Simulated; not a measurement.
Input for the program (plane-wave DFT, PAW):

```yaml
crystal:
  lattice:
    - [17.5, 0.0, 0.0]
    - [0.0, 12.3, 0.0]
    - [0.0, 0.0, 3.7015599284]
  atoms:
    - { symbol: Sn, position: [0.3168202896, 0.5, 1.0] }
    - { symbol: Sn, position: [0.5, 0.5, 0.5] }
    - { symbol: Sn, position: [0.6831797104, 0.5, 1.0] }
    - { symbol: S, position: [0.2557603862, 0.6202057086, 0.5], spin: 1.0 }
    - { symbol: S, position: [0.4389400965, 0.6202057086, 1.0] }
    - { symbol: S, position: [0.6221198069, 0.6202057086, 0.5] }
    - { symbol: S, position: [0.3778801931, 0.3797942914, 0.5] }
    - { symbol: S, position: [0.5610599035, 0.3797942914, 1.0] }
    - { symbol: S, position: [0.7442396138, 0.3797942914, 0.5], spin: -1.0 }
basis:
  ecutwfc: 420
kpoints:
  mp_grid: { grid: [1, 1, 15] }
hamiltonian:
  xc: pbe
scf:
  occupations: { method: gaussian, width: 0.05 }
output:
  forces: true
  stress: true
  eigenvalues: true
  populations: true
  write_density: true
  write_potential: true
  elf: true
  volumetric_format: npy
magnetization:
  spin_polarized: true
relax:
  adjacent_minimum: "off"
  f_tol: 0.02
  max_steps: 45
  cell: { fix: [a, b, alpha, beta, gamma], stress_tol: 0.03 }
```

Launched with
```bash
dft run input.yaml --threads 4 --pin off --max-ram 11264MiB --backend cpu --events-out ev --progress --plain --runs-dir out
```

Computed with an electronic-structure code, DFT PBE, scalar-relativistic, plane waves, PAW.

Part of what the program printed, abridged:

```
Pseudopotentials: kind: paw
Pseudopotential: Sn, paw, valence charge 14, recommended cutoff 420 eV (normal)
Pseudopotential: S, paw, valence charge 6, recommended cutoff 420 eV (normal)
Functional definition: PBE
Crystal: 9 atoms, lattice volume = 796.761 Å³
Basis set: ecut = 420 eV, 15567 PW (Γ), exchange–correlation on 240×180×50 points (8 copies of the dense FFT grid, shifted against one another)
Bands: 49, of which v1, the nominal top of the filled ones, is band 39 counted from 1 (38 counted from 0)
Symmetry: 2 space group operations
Space group: Pm (ITA 6), of the structure as read, at distance tolerance 9.3e-5 Å
Magnetic group: BNS 10.44 (UNI 51), of the structure as read, at distance tolerance 9.3e-5 Å
k-points: 8 of 15
Initial density: superposition of atomic densities (neutral atoms: chi_scale 0, normalization atom)
Starting moments: Σ|m| = 2 μB on 2 of 9 sites
Starting magnetic order: antiferromagnet; an inversion exchanges its spin sublattices: spin-degenerate at every k-point
Initial wavefunctions: pseudopotential atomic-orbital guess
Functional: x = pbe(κ = 0.804, μ = 0.21951497), c = pbe(β = 0.06672455)
SCF iter   1: F=—  HF=-23488.507242 eV  |F-HF|=—  |Δ(HF+E_count)|=         —  Δρ=1.29e-2 (↑1.29e-2 ↓1.29e-2) dr2=7.96e0  dr2_m=2.98e-1  M=0.000 μB ∫|m|=0.480 μB  β_m=0.30  ethr=3.10e-3  ⟨swp⟩=7.9  Hψ=3498  notcnv=0  defer=8
spin=Collinear: Resta preconditioning applied to the charge; magnetization (m = ρ↑ − ρ↓) channel mixes plain (no charge-response kernel on spin).
SCF iter   2: F=—  HF=-23486.818529 eV  |F-HF|=—  |Δ(HF+E_count)|=    1.69e0  Δρ=7.66e-3 (↑7.66e-3 ↓7.66e-3) dr2=1.39e0  dr2_m=1.51e-1  M=0.000 μB ∫|m|=0.438 μB  β_m=0.30  ethr=3.10e-3  ⟨swp⟩=3.0  Hψ=1366  notcnv=0  defer=78
SCF iter   3: F=—  HF=-23486.641736 eV  |F-HF|=—  |Δ(HF+E_count)|=   1.77e-1  Δρ=4.94e-3 (↑4.94e-3 ↓4.94e-3) dr2=3.36e-1  dr2_m=8.46e-2  M=0.000 μB ∫|m|=0.347 μB  β_m=0.30  ethr=1.78e-3  ⟨swp⟩=2.2  Hψ=1084  notcnv=0  defer=80
SCF iter   4: F=—  HF=-23486.661716 eV  |F-HF|=—  |Δ(HF+E_count)|=   2.00e-2  Δρ=3.22e-3 (↑3.22e-3 ↓3.22e-3) dr2=7.95e-2  dr2_m=4.69e-2  M=0.000 μB ∫|m|=0.284 μB  β_m=0.30  ethr=4.31e-4  ⟨swp⟩=2.8  Hψ=1255  notcnv=0  defer=80
SCF iter   5: F=—  HF=-23486.684163 eV  |F-HF|=—  |Δ(HF+E_count)|=   2.24e-2  Δρ=2.03e-3 (↑2.03e-3 ↓2.03e-3) dr2=1.08e-2  dr2_m=2.69e-2  M=0.000 μB ∫|m|=0.226 μB  β_m=0.30  ethr=1.02e-4  ⟨swp⟩=2.4  Hψ=1140  notcnv=0  defer=80
SCF iter   6: F=—  HF=-23486.698496 eV  |F-HF|=—  |Δ(HF+E_count)|=   1.43e-2  Δρ=1.46e-3 (↑1.46e-3 ↓1.46e-3) dr2=1.02e-3  dr2_m=1.54e-2  M=0.000 μB ∫|m|=0.182 μB  β_m=0.30  ethr=1.39e-5  ⟨swp⟩=2.1  Hψ=980  notcnv=0  defer=80
SCF iter   7: F=—  HF=-23486.706531 eV  |F-HF|=—  |Δ(HF+E_count)|=   8.03e-3  Δρ=1.11e-3 (↑1.11e-3 ↓1.11e-3) dr2=1.50e-4  dr2_m=9.02e-3  M=0.000 μB ∫|m|=0.145 μB  β_m=0.30  ethr=1.30e-6  ⟨swp⟩=2.1  Hψ=1060  notcnv=0  defer=80
Mixer restart at iter 7: flushing history
spin-set hold released at iteration 7 (site moments contracting): the magnetisation degrees of freedom join the quasi-Newton model from the next iteration; the mixer history was flushed
SCF iter   8: F=—  HF=-23486.711228 eV  |F-HF|=—  |Δ(HF+E_count)|=   4.70e-3  Δρ=8.53e-4 (↑8.53e-4 ↓8.53e-4) dr2=4.85e-5  dr2_m=5.30e-3  M=0.000 μB ∫|m|=0.117 μB  β_m=0.65  ethr=1.93e-7  ⟨swp⟩=3.4  Hψ=1358  notcnv=0  defer=80
SCF iter   9: F=—  HF=-23486.718678 eV  |F-HF|=—  |Δ(HF+E_count)|=   7.45e-3  Δρ=1.73e-4 (↑1.73e-4 ↓1.70e-4) dr2=3.52e-3  dr2_m=5.10e-5  M=0.000 μB ∫|m|=0.019 μB  β_m=0.46  ethr=6.22e-8  ⟨swp⟩=4.1  Hψ=1995  notcnv=0  defer=80
SCF iter  10: F=—  HF=-23486.718139 eV  |F-HF|=—  |Δ(HF+E_count)|=   5.38e-4  Δρ=6.83e-5 (↑6.79e-5 ↓6.83e-5) dr2=9.59e-6  dr2_m=3.30e-5  M=0.000 μB ∫|m|=0.014 μB  β_m=0.70  ethr=6.22e-8  ⟨swp⟩=3.2  Hψ=1644  notcnv=0  defer=80
SCF iter  11: F=—  HF=-23486.718210 eV  |F-HF|=—  |Δ(HF+E_count)|=   7.05e-5  Δρ=2.63e-5 (↑2.63e-5 ↓2.58e-5) dr2=5.68e-6  dr2_m=4.66e-6  M=0.000 μB ∫|m|=0.006 μB  β_m=0.83  ethr=1.23e-8  ⟨swp⟩=2.9  Hψ=1566  notcnv=0  defer=80
SCF iter  12: F=—  HF=-23486.718226 eV  |F-HF|=—  |Δ(HF+E_count)|=   1.65e-5  Δρ=1.45e-5 (↑1.37e-5 ↓1.45e-5) dr2=2.34e-5  dr2_m=2.85e-7  M=0.000 μB ∫|m|=0.001 μB  β_m=0.83  ethr=7.28e-9  ⟨swp⟩=3.3  Hψ=1638  notcnv=0  defer=80
SCF iter  13: F=—  HF=-23486.718222 eV  |F-HF|=—  |Δ(HF+E_count)|=   4.11e-6  Δρ=2.68e-6 (↑2.68e-6 ↓2.04e-6) dr2=2.33e-7  dr2_m=2.68e-8  M=0.000 μB ∫|m|=0.000 μB  β_m=0.79  ethr=7.28e-9  ⟨swp⟩=2.6  Hψ=1380  notcnv=0  defer=80
SCF iter  14: F=—  HF=-23486.718222 eV  |F-HF|=—  |Δ(HF+E_count)|=   7.16e-8  Δρ=2.19e-6 (↑1.57e-6 ↓2.19e-6) dr2=4.21e-7  dr2_m=8.02e-9  M=0.000 μB ∫|m|=0.000 μB  β_m=0.79  ethr=1.28e-10  ⟨swp⟩=24.4  Hψ=7462  notcnv=0
SCF iter  15: F=—  HF=-23486.718222 eV  |F-HF|=—  |Δ(HF+E_count)|=   4.24e-8  Δρ=9.14e-7 (↑9.14e-7 ↓7.26e-7) dr2=5.50e-8  dr2_m=2.10e-9  M=0.000 μB ∫|m|=0.000 μB  β_m=0.65  ethr=1.28e-10  ⟨swp⟩=8.0  Hψ=5362  notcnv=0
SCF iter  16: F=—  HF=-23486.718222 eV  |F-HF|=—  |Δ(HF+E_count)|=   6.26e-9  Δρ=2.68e-7 (↑2.68e-7 ↓2.51e-7) dr2=6.30e-10  dr2_m=4.46e-10  M=0.000 μB ∫|m|=0.000 μB  β_m=0.69  ethr=7.05e-11  ⟨swp⟩=8.5  Hψ=4728  notcnv=0
SCF iter  17: F=-23486.718222 eV  HF=-23486.718222 eV  |F-HF|=2.18e-11  |Δ(HF+E_count)|=  8.19e-10  Δρ=9.79e-8 (↑9.79e-8 ↓9.66e-8) dr2=1.42e-10  dr2_m=5.84e-11  M=0.000 μB ∫|m|=0.000 μB  ethr=1.00e-12  ⟨swp⟩=7.4  Hψ=4268  notcnv=0
WARN: the starting moments were not kept: the SCF closed with an absolute magnetisation of 1.6e-5 μB, where they sum to 2 μB in size (2 sites). That is at most 0.1 of that sum. Measured as dr2_m measures the in/out step, that magnetisation stands 1.3e-11 eV from none, at or under the dr2_threshold of 1.0e-7 eV: it is no larger than a step whose dr2_m would equal this threshold. The system may hold no moment; this SCF shows only that its start led to no more than that. To try another start: raise the starting moments (crystal.atoms[].spin, magnetization.per_species, magnetization.initial_magnetization, or on a non-collinear deck that types none of these the spinor_matrix: blocks that start it ...
SCF 1 converged in 17 iterations: F = -23486.718222 eV  dr2 = 1.42e-10
relax step   1: F+E_penalty+E_count = -23486.71822217 eV  Δ(F+E_penalty+E_count) = +0.000e0 eV  max|allowed force component| = 1.970e0 eV/Å  Δτ_max = 0.0000 Å  P = -0.618 GPa  Ω = 796.761 Å³  fix = [a, b, alpha, beta, gamma]  reactions: a -0.125, b -0.755 GPa; gamma -0.601 GPa/rad (17 SCF iters, dr2 threshold 1.00e-7 eV, accepted)
Crystal: 9 atoms, lattice volume = 792.401 Å³
Basis set: ecut = 420 eV, 15471 PW (Γ), exchange–correlation on 240×180×50 points (8 copies of the dense FFT grid, shifted against one another)
Initial density: handed on by an earlier stage of this run
Starting moments: Σ|m| = 2 μB on 2 of 9 sites; this step starts from the density that it was given
Initial wavefunctions: those handed on with the density
SCF iter   1: F=—  HF=-23487.484787 eV  |F-HF|=—  |Δ(HF+E_count)|=         —  Δρ=3.41e-3 (↑3.41e-3 ↓3.41e-3) dr2=4.87e-1  dr2_m=1.92e-2  M=0.000 μB ∫|m|=0.109 μB  β_m=0.30  ethr=6.22e-4  ⟨swp⟩=2.8  Hψ=4490  notcnv=0
   ...
the starting moments were not kept: the SCF closed with an absolute magnetisation of 1.1e-5 μB, where they sum to 2 μB in size (2 sites). That is at most 0.1 of that sum. Measured as dr2_m measures the in/out step, that magnetisation stands 1.0e-11 eV from none, at or under the dr2_threshold of 9.0e-7 eV: it is no larger than a step whose dr2_m would equal this threshold.
SCF 5 converged in 9 iterations: F = -23487.594256 eV  dr2 = 2.50e-10
relax step   5: F+E_penalty+E_count = -23487.59425620 eV  Δ(F+E_penalty+E_count) = -6.462e-3 eV  max|allowed force component| = 8.354e-2 eV/Å  Δτ_max = 0.0302 Å  P = -0.002 GPa  Ω = 779.965 Å³  energy of the carried Pulay correction = +1.003e-3 eV  fix = [a, b, alpha, beta, gamma]  reactions: a +0.007, b -0.005 GPa; gamma -0.005 GPa/rad (9 SCF iters, dr2 threshold 9.00e-7 eV, accepted)
Crystal: 9 atoms, lattice volume = 779.648 Å³
SCF iter   1: F=—  HF=-23487.595177 eV  |F-HF|=—  |Δ(HF+E_count)|=         —  Δρ=8.60e-5 (↑8.60e-5 ↓8.60e-5) dr2=9.73e-4  dr2_m=1.08e-6  M=0.000 μB ∫|m|=0.001 μB  β_m=0.30  ethr=1.19e-6  ⟨swp⟩=2.2  Hψ=3334  notcnv=0
spin=Collinear: Resta preconditioning applied to the charge; magnetization (m = ρ↑ − ρ↓) channel mixes plain (no charge-response kernel on spin).
SCF iter   2: F=—  HF=-23487.594994 eV  |F-HF|=—  |Δ(HF+E_count)|=   1.83e-4  Δρ=5.08e-5 (↑5.08e-5 ↓5.08e-5) dr2=6.51e-5  dr2_m=6.07e-7  M=0.000 μB ∫|m|=0.001 μB  β_m=0.32  ethr=1.19e-6  ⟨swp⟩=2.0  Hψ=934  notcnv=0
SCF iter   3: F=—  HF=-23487.594940 eV  |F-HF|=—  |Δ(HF+E_count)|=   5.45e-5  Δρ=3.14e-5 (↑3.14e-5 ↓3.14e-5) dr2=2.22e-5  dr2_m=3.03e-7  M=0.000 μB ∫|m|=0.001 μB  β_m=0.51  ethr=8.34e-8  ⟨swp⟩=2.0  Hψ=952  notcnv=0
SCF iter   4: F=—  HF=-23487.594935 eV  |F-HF|=—  |Δ(HF+E_count)|=   4.58e-6  Δρ=8.10e-6 (↑8.09e-6 ↓8.10e-6) dr2=2.91e-6  dr2_m=2.98e-8  M=0.000 μB ∫|m|=0.000 μB  β_m=0.48  ethr=2.84e-8  ⟨swp⟩=2.9  Hψ=1320  notcnv=0
SCF iter   5: F=-23487.594935 eV  HF=-23487.594935 eV  |F-HF|=7.10e-8  |Δ(HF+E_count)|=   2.65e-7  Δρ=2.80e-6 (↑2.80e-6 ↓2.80e-6) dr2=2.51e-7  dr2_m=7.24e-9  M=0.000 μB ∫|m|=0.000 μB  β_m=0.50  ethr=5.59e-10  ⟨swp⟩=15.6  Hψ=6585  notcnv=0
SCF iter   6: F=-23487.594935 eV  HF=-23487.594935 eV  |F-HF|=8.52e-9  |Δ(HF+E_count)|=   2.71e-8  Δρ=1.09e-6 (↑1.09e-6 ↓1.08e-6) dr2=2.63e-8  dr2_m=1.65e-9  M=0.000 μB ∫|m|=0.000 μB  β_m=0.57  ethr=3.22e-10  ⟨swp⟩=8.1  Hψ=5488  notcnv=0
SCF iter   7: F=-23487.594935 eV  HF=-23487.594935 eV  |F-HF|=1.63e-9  |Δ(HF+E_count)|=   1.42e-8  Δρ=3.09e-7 (↑3.09e-7 ↓3.09e-7) dr2=1.50e-9  dr2_m=1.95e-10  M=0.000 μB ∫|m|=0.000 μB  ethr=3.37e-11  ⟨swp⟩=7.0  Hψ=4896  notcnv=0
the starting moments were not kept: the SCF closed with an absolute magnetisation of 2.1e-5 μB, where they sum to 2 μB in size (2 sites). That is at most 0.1 of that sum. Measured as dr2_m measures the in/out step, that magnetisation stands 2.3e-11 eV from none, at or under the dr2_threshold of 4.4e-7 eV: it is no larger than a step whose dr2_m would equal this threshold.
SCF 6 converged in 7 iterations: F = -23487.594935 eV  dr2 = 1.50e-9
relax step   6: F+E_penalty+E_count = -23487.59493501 eV  Δ(F+E_penalty+E_count) = -6.788e-4 eV  max|allowed force component| = 4.460e-3 eV/Å  Δτ_max = 0.0064 Å  P = -0.004 GPa  Ω = 779.648 Å³  energy of the carried Pulay correction = +1.022e-3 eV  fix = [a, b, alpha, beta, gamma]  reactions: a -0.003, b -0.003 GPa; gamma +0.002 GPa/rad (7 SCF iters, dr2 threshold 4.36e-7 eV, accepted)
Initial wavefunctions: pseudopotential atomic-orbital guess (no wavefunctions were taken with the density)
SCF iter   1: F=—  HF=-23487.593934 eV  |F-HF|=—  |Δ(HF+E_count)|=         —  Δρ=6.09e-6 (↑6.09e-6 ↓6.09e-6) dr2=1.53e-7  dr2_m=1.95e-10  M=0.000 μB ∫|m|=0.000 μB  β_m=0.30  ethr=1.30e-6  ⟨swp⟩=5.4  Hψ=6370  notcnv=0
spin=Collinear: Resta preconditioning applied to the charge; magnetization (m = ρ↑ − ρ↓) channel mixes plain (no charge-response kernel on spin).
SCF iter   2: F=—  HF=-23487.593892 eV  |F-HF|=—  |Δ(HF+E_count)|=   4.17e-5  Δρ=4.28e-6 (↑4.28e-6 ↓4.28e-6) dr2=8.18e-8  dr2_m=1.17e-10  M=0.000 μB ∫|m|=0.000 μB  β_m=0.58  ethr=1.96e-10  ⟨swp⟩=3.6  Hψ=1882  notcnv=0
SCF iter   3: F=—  HF=-23487.593893 eV  |F-HF|=—  |Δ(HF+E_count)|=   3.06e-7  Δρ=1.17e-6 (↑1.17e-6 ↓1.17e-6) dr2=1.02e-7  dr2_m=1.26e-11  M=0.000 μB ∫|m|=0.000 μB  β_m=0.47  ethr=1.05e-10  ⟨swp⟩=2.0  Hψ=1408  notcnv=0
SCF iter   4: F=—  HF=-23487.593893 eV  |F-HF|=—  |Δ(HF+E_count)|=   8.94e-9  Δρ=5.29e-7 (↑5.28e-7 ↓5.29e-7) dr2=7.44e-9  dr2_m=5.55e-12  M=0.000 μB ∫|m|=0.000 μB  β_m=0.54  ethr=1.05e-10  ⟨swp⟩=2.0  Hψ=946  notcnv=0
SCF iter   5: F=—  HF=-23487.593893 eV  |F-HF|=—  |Δ(HF+E_count)|=  6.91e-11  Δρ=2.45e-7 (↑2.44e-7 ↓2.45e-7) dr2=1.57e-9  dr2_m=2.33e-12  M=0.000 μB ∫|m|=0.000 μB  β_m=0.63  ethr=9.53e-12  ⟨swp⟩=2.1  Hψ=1065  notcnv=0
SCF iter   6: F=—  HF=-23487.593893 eV  |F-HF|=—  |Δ(HF+E_count)|=  3.53e-10  Δρ=5.39e-8 (↑5.30e-8 ↓5.39e-8) dr2=1.52e-10  dr2_m=3.71e-13  M=0.000 μB ∫|m|=0.000 μB  β_m=0.60  ethr=2.01e-12  ⟨swp⟩=2.5  Hψ=1298  notcnv=0
SCF iter   7: F=—  HF=-23487.593893 eV  |F-HF|=—  |Δ(HF+E_count)|=  7.28e-12  Δρ=2.60e-8 (↑2.60e-8 ↓2.58e-8) dr2=3.77e-11  dr2_m=1.14e-13  M=0.000 μB ∫|m|=0.000 μB  β_m=0.53  ethr=1.00e-12  ⟨swp⟩=1.1  Hψ=786  notcnv=0
SCF iter   8: F=-23487.593893 eV  HF=-23487.593893 eV  |F-HF|=0.00e0  |Δ(HF+E_count)|=  1.46e-11  Δρ=1.26e-8 (↑1.26e-8 ↓1.26e-8) dr2=4.89e-12  dr2_m=5.06e-14  M=0.000 μB ∫|m|=0.000 μB  ethr=1.00e-12  ⟨swp⟩=10.4  Hψ=3704  notcnv=0
the starting moments were not kept: the SCF closed with an absolute magnetisation of 4.4e-7 μB, where they sum to 2 μB in size (2 sites). That is at most 0.1 of that sum. Measured as dr2_m measures the in/out step, that magnetisation stands 8.2e-15 eV from none, at or under the dr2_threshold of 3.2e-11 eV: it is no larger than a step whose dr2_m would equal this threshold.
SCF 7 converged in 8 iterations: F = -23487.593893 eV  dr2 = 4.89e-12
WARN: The output density's exchange-correlation potential varies sharply where the density is thin. Do not read a vacuum level from v_tot or v_xc, or from such a field of the output density. On a cell that repeats whose density bears no net charge and no dipole along the vacuum's axis use v_es (v_loc + v_h of the components); under efield.dipole_correction with no amplitude use v_es + v_field, which holds any external_charges[].barrier, or the levels of the report's work_function block, which leave it out; under a non-zero efield.amplitude the vacuum is tilted and has no level; on a cell that repeats and bears such a dipole with no correction it is tilted too, and efield.dipole_correction wi ...
SCF converged after 8 iterations
Magnetization: 0.0000 μB (39.0000 up, 39.0000 down)
Absolute magnetization: 0.0000 μB (∫|ρ↑−ρ↓|, with the PAW one-centre terms)
Spin contamination: 0.0000 ħ² per cell (⟨S²⟩ above its minimum at these occupations)
Per-site moments (μB) at R_I (Å): [(-7.01061290e-9, 1.01519439), (0.0, 1.06739077), (7.02673439e-9, 1.01519528), (4.61961006e-8, 1.01519439), (-6.95062966e-9, 1.04577700), (2.05335427e-8, 1.06739077), (-1.97801061e-8, 1.06739194), (6.83533112e-9, 1.04577835), (-4.67151278e-8, 1.01519528)]
Free energy (F): -23487.593893 eV
Harris-Foulkes:  -23487.593893 eV  (|F-HF|=0.00e0)
Internal energy: -23487.593893 eV  (E = F + TS)
E sigma→0 (E₀):  -23487.593893 eV
Fermi energy:    -2.316856 eV
--- Per-component energies (eV) ---
  E_band       = -1099.160940
  E_kinetic    = 1195.157910
  E_local      = -23102.457355  (includes V_loc(G=0)·N_el)
  E_nonlocal   = 80.255935
  E_hartree    = 11325.762892
  E_xc         = -1721.202570
  E_vxc        = -801.863832  (∫ρ·V_xc dr)
  E_paw        = -16027.643388  (= ΣΔE_a)
  E_vpaw       = -1121.779262  (= ΣTr[D̂ρ^β])
  E_aug_tail   = 0.000008  (compensation charges beyond the density's cutoff)
  E_ewald      = 4762.532675
  E_smearing   =  0.000000  (= −TS)
--- Forces (eV/Å), atoms counted from 1 ---
  atom   1  Sn     0.00036128     0.00318912     0.00000000
  atom   2  Sn     0.00008772    -0.00003677     0.00000000
  atom   3  Sn    -0.00045308    -0.00316654     0.00000000
  atom   4  S      0.00107127    -0.00125230     0.00000000
  atom   5  S     -0.00445417    -0.00223521     0.00000000
  atom   6  S     -0.00055460    -0.00249465     0.00000000
  atom   7  S      0.00063586     0.00253603     0.00000000
  atom   8  S      0.00441668     0.00218398     0.00000000
  atom   9  S     -0.00111097     0.00127632     0.00000000
--- Stress (GPa, compression-positive) ---
       -0.001968      -0.002794       0.000000
       -0.002794      -0.002716       0.000000
        0.000000       0.000000      -0.004492
  P = ⅓ Tr σ = -0.0031 GPa (-0.031 kbar)
--- Band table (eV; the first three rows and the last of 16) ---
  k-point 0 ↑: bands = ["-24.2545", "-24.1963", "-24.1788", "-24.1482", "-24.1428", "-24.0967", "-24.0895", "-24.0039", "-24.0005", "-23.9684", "-23.9680", "-23.9631", "-23.9598", "-23.9428", "-23.9423", "-16.5234", "-15.8090", "-14.9035", "-14.8927", "-14.5129", "-14.3445", "-9.5520", "-8.3866", "-8.2405", "-7.0640", "-5.5825", "-5.5015", "-5.1651", "-4.6282", "-4.5794", "-4.2924", "-4.0322", "-4.0137", "-3.9602", "-3.8320", "-3.5040", "-3.3927", "-3.1839", "-3.1192", "-1.3553", "-1.0225", "-0.7884", "0.6990", "1.3390", "1.7144", "1.8034", "1.9171", "2.5910", "2.7785"]
  k-point 1 ↑: bands = ["-24.2513", "-24.1997", "-24.1776", "-24.1495", "-24.1427", "-24.0942", "-24.0876", "-24.0033", "-24.0005", "-23.9697", "-23.9695", "-23.9659", "-23.9631", "-23.9404", "-23.9402", "-16.4876", "-15.7756", "-14.8810", "-14.8643", "-14.4826", "-14.3269", "-9.5570", "-8.4101", "-8.2501", "-7.0289", "-5.6380", "-5.5291", "-5.3288", "-4.8091", "-4.6959", "-4.2853", "-4.1855", "-4.0472", "-3.9181", "-3.8137", "-3.6352", "-3.4077", "-3.3274", "-3.2648", "-1.2007", "-0.8537", "-0.6312", "0.7714", "1.5409", "1.8148", "1.9531", "1.9936", "2.4058", "2.8902"]
  k-point 2 ↑: bands = ["-24.2427", "-24.2092", "-24.1740", "-24.1529", "-24.1421", "-24.0875", "-24.0825", "-24.0017", "-24.0007", "-23.9753", "-23.9750", "-23.9718", "-23.9705", "-23.9338", "-23.9336", "-16.3815", "-15.6774", "-14.8170", "-14.7839", "-14.3947", "-14.2762", "-9.5808", "-8.4967", "-8.2931", "-6.9255", "-6.0055", "-5.7272", "-5.3951", "-5.1278", "-5.1049", "-4.3723", "-4.3032", "-4.3012", "-4.0151", "-3.8935", "-3.6905", "-3.6603", "-3.5031", "-3.3196", "-0.9190", "-0.5516", "-0.3649", "0.8933", "1.6304", "2.0519", "2.1565", "2.4256", "2.5529", "2.8098"]
  k-point 7 ↓: bands = ["-24.2695", "-24.2024", "-24.1746", "-24.1480", "-24.1266", "-24.0549", "-24.0523", "-24.0384", "-24.0289", "-23.9975", "-23.9960", "-23.9934", "-23.9919", "-23.8815", "-23.8802", "-15.1449", "-14.7134", "-14.6861", "-14.4872", "-13.7179", "-13.6873", "-9.9439", "-9.8972", "-9.7361", "-7.4024", "-7.2678", "-6.8427", "-6.2143", "-5.9674", "-5.7815", "-5.4293", "-5.1496", "-4.9868", "-4.0867", "-3.9819", "-3.4498", "-3.4490", "-3.2118", "-3.1167", "-1.5172", "-1.3594", "-1.0379", "0.6962", "1.1790", "1.9994", "2.4623", "2.5770", "2.7242", "2.8296"]
--- Relaxed structure (6 steps of the walk, 6 accepted, 1 SCFs on fresh bases) ---
  F+E_penalty+E_count = -23487.59389270 eV   max|allowed force component| = 4.454e-3 eV/Å   (the final SCF, on the basis selected at the relaxed cell)
  cell:  # Å, volume = 779.6481 Å³
    - [17.5, 2.59426884e-111, 0.0]
    - [1.82340038e-111, 12.3, 0.0]
    - [0.0, 0.0, 3.62205847]
  atoms:
    - { symbol: Sn, position: [0.31993500, 0.53101067, 0.99999999] }
    - { symbol: Sn, position: [0.49999939, 0.50000021, 0.49999999] }
    - { symbol: Sn, position: [0.68006555, 0.46898900, 0.99999999] }
    - { symbol: S, position: [0.24056267, 0.60586529, 0.49999999] }
    - { symbol: S, position: [0.44651898, 0.63124924, 0.99999999] }
    - { symbol: S, position: [0.62787882, 0.60561601, 0.49999999] }
    - { symbol: S, position: [0.37212040, 0.39438285, 0.49999999] }
    - { symbol: S, position: [0.55348082, 0.36875181, 0.99999999] }
    - { symbol: S, position: [0.75943832, 0.39413488, 0.49999999] }
--- Löwdin populations: 9 sites ---
  site symbol q [e]    m [muB]
     0     Sn     13.1433     0.0000
     1     Sn     13.1916     0.0000
     2     Sn     13.1433     0.0000
     3      S      6.3589     0.0000
     4      S      6.3172     0.0000
     5      S      6.3472     0.0000
     6      S      6.3472     0.0000
     7      S      6.3172     0.0000
     8      S      6.3589     0.0000
  spilling = 0.006091 (of n_electrons = 78.000000)
```

The relaxation met its thresholds.

It took 4.2 min on 4 threads of Intel(R) Xeon(R) Platinum 8259CL CPU @ 2.50GHz (Skylake/Cascade Lake) (shared host), peak memory 1.6 GiB.